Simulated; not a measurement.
This log comes from an electronic-structure code, run on tetradymite Bi2Se2Te. The starting cell comes from a relaxation with PBE-D3(BJ).

Starting structure:
```
CELL_PARAMETERS angstrom
2.11610 1.22173 9.65573
-2.11610 1.22173 9.65573
0.00000 -2.44346 9.65573
ATOMIC_POSITIONS crystal
Bi 0.40609 0.40609 0.40609
Bi 0.59391 0.59391 0.59391
Se 0.20809 0.20809 0.20809
Se 0.79191 0.79191 0.79191
Te 0.00000 0.00000 0.00000
```

Output, abridged:
```
Pseudopotential: Bi, paw, valence charge 15, recommended cutoff 500 eV (meta_gga)
Pseudopotential: Se, paw, valence charge 16, recommended cutoff 500 eV (meta_gga)
Pseudopotential: Te, paw, valence charge 16, recommended cutoff 500 eV (meta_gga)
Functional definition: r2SCAN+rVV10
Crystal: 5 atoms, lattice volume = 149.778 Å³
Basis set: ecut = 500 eV, 3851 PW (Γ), FFT grids on a1−a3, a2−a3, a3
Bands: 47, of which v1, the nominal top of the filled ones, is band 39 counted from 1 (38 counted from 0)
Symmetry: 12 space group operations
Space group: R-3m (ITA 166)
k-points: 32 of 216
rVV10 density: all electrons in the spheres
preconditioner: auto → Resta (q_TF=auto, 2.447 Å⁻¹)  ε∞=3.8  [insulator: Δε(μ)=0.847 eV  σ=0.020 eV  ℏωp=16.1 eV]
relax step 1: F+E_penalty+E_count = -42763.63907479 eV  max|allowed force component| = 1.871e-1 eV/Å  Δτ_max = 0.0000 Å  P = +0.461 GPa  Ω = 149.778 Å³
relax step 2: F+E_penalty+E_count = -42763.65500980 eV  max|allowed force component| = 8.276e-2 eV/Å  Δτ_max = 0.0741 Å  P = +0.026 GPa  Ω = 153.220 Å³
relax step 3: F+E_penalty+E_count = -42763.65980407 eV  max|allowed force component| = 1.193e-2 eV/Å  Δτ_max = 0.0193 Å  P = -0.039 GPa  Ω = 153.726 Å³
relax step 4: F+E_penalty+E_count = -42763.66109617 eV  max|allowed force component| = 5.994e-3 eV/Å  Δτ_max = 0.0138 Å  P = +0.002 GPa  Ω = 154.079 Å³
relax step 5: F+E_penalty+E_count = -42763.66110738 eV  max|allowed force component| = 8.295e-4 eV/Å  Δτ_max = 0.0030 Å  P = +0.006 GPa  Ω = 154.168 Å³
relax step 6: F+E_penalty+E_count = -42763.66173403 eV  max|allowed force component| = 7.560e-4 eV/Å  Δτ_max = 0.0000 Å  P = +0.010 GPa  Ω = 154.168 Å³  (SCF on a basis re-selected at this cell)
SCF converged after 5 iterations
Free energy (F): -42763.661734 eV
Fermi energy:    8.920248 eV
--- Per-component energies (eV) ---
  E_band       = -1307.899734
  E_kinetic    = 1016.334757
  E_local      = -9327.520082
  E_nonlocal   = -374.268397
  E_hartree    = 4271.681171
  E_xc         = -582.828069
  E_vxc        = -634.783744
  E_paw        = -29913.447545
  E_vpaw       = -569.657349
  E_vtau       = 38.633403
  E_ewald      = -7852.119259
  E_core_change = -1.493591
--- Stress (GPa, compression-positive) ---
        0.008108       0.000000       0.000000
        0.000000       0.008108       0.000000
        0.000000       0.000000       0.012448
  P = ⅓ Tr σ = 0.0096 GPa (0.096 kbar)
--- Relaxed structure (5 steps of the walk, 5 accepted, 1 SCFs on fresh bases) ---
  F+E_penalty+E_count = -42763.66173403 eV   max|allowed force component| = 7.560e-4 eV/Å
  cell:  # Å, volume = 154.1680 Å³
    - [2.116977, 1.222237, 9.930503]
    - [-2.116977, 1.222237, 9.930503]
    - [0.000000, -2.444475, 9.930503]
  atoms:
    - { symbol: Bi, position: [0.404405, 0.404405, 0.404405] }
    - { symbol: Bi, position: [0.595595, 0.595595, 0.595595] }
    - { symbol: Se, position: [0.211721, 0.211721, 0.211721] }
    - { symbol: Se, position: [0.788279, 0.788279, 0.788279] }
    - { symbol: Te, position: [0.000000, 0.000000, 0.000000] }
```

**Question.** Reconstruct the input.

**Answer.**
```yaml
crystal:
  # lattice and atoms as above
kpoints:
  mp_grid: { grid: [6, 6, 6] }
hamiltonian:
  xc: r2scan
  dispersion: rvv10
scf:
  occupations: { method: fermi_dirac, width: 0.02 }
relax:
  f_tol: 0.005
  cell: {}
```
The term E_vtau belongs to a meta-GGA, which reads the kinetic-energy density. The relax steps with a changing cell volume need the relax block with cell. This is the file that was run; thresholds and some counts can't be read off the log exactly.

Run as `dft run input.yaml --threads 4 --pin off --max-ram 7372MiB --backend cpu --events-out ev --progress --plain --runs-dir out`. Wall time 100 s on 4 threads of Arm Neoverse N1, with other jobs on the host, load about 0.3 per core; peak host memory 1.2 GiB.

No spin polarisation and no zero-point or thermal motion; the cell was built from a prototype and may be hypothetical.
